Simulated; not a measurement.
Consider a crystal of VS2 in space group Fm-3m (No. 225), with V on 4a and 8c; S on 24d. The cell of VS2 is invented: perovskite family, tilts a0a0a0, rock order on A (A site V vacant; B site V; X site S).

Theory: DFT PBE, scalar-relativistic, plane waves, PAW. Cutoff 420 eV, Γ-centred mesh, Gaussian smearing, collinear spin.

The zero of energy is the elements' standard structures at the same level; no fitted shifts are applied.

Question: Give the relaxed lattice parameters and positions.

Answer:

Space group Fm-3m (No. 225). a = 9.086 Å, b = 9.086 Å, c = 9.086 Å, α = 90.00°, β = 90.00°, γ = 90.00°
```csv
atom,site,symmetry,x,y,z
V,4a,m-3m,0.0000,0.0000,0.0000
V,8c,-43m,0.2500,0.2500,0.7500
S,24d,m.mm,0.0000,0.7500,0.7500
```

V on a site of symmetry m-3m is surrounded by 12 S at 3.21 Å; V on a site of symmetry -43m is surrounded by 6 S at 2.27 Å; S has 2 V at 2.27 Å, 2 V at 3.21 Å and 8 S at 3.21 Å.

Question: And its energy and gap?

Answer: The formation energy is −0.08 eV/atom and the gap on the 8×8×8 mesh of the 9-atom cell is 0 eV (a metal). The net moment per atom is 0.34 μB. The moment by site is V -3.0, -0.2 (×2) μB. Whether it is stable depends on the other phases of the system, which aren't compared here.

The last run used collinear spin and Gaussian smearing of 0.10 eV. No Hubbard U is applied to the 3d shell of V. The reference form of S is held partly by dispersion forces, which this level lacks. The magnetic state reached may not be the lowest. Symmetry constrained the relaxation, so the result can be a saddle point. Site moments count only spheres around the atoms; the net moment includes the space between them.

Wall-clock times with 9 atoms in the input, where recorded: PBE single point, 51 s; PBE cell relaxation, 6.9 min. They ran on one thread of Intel Xeon at 2.5 GHz (Skylake/Cascade Lake). Launch command: `dft run input.yaml --threads 1 --pin off --max-ram 2560MiB --backend cpu --events-out ev --progress --plain --runs-dir out`. Each time covers all that its run computed. The hosts were shared, and the program was a development build.
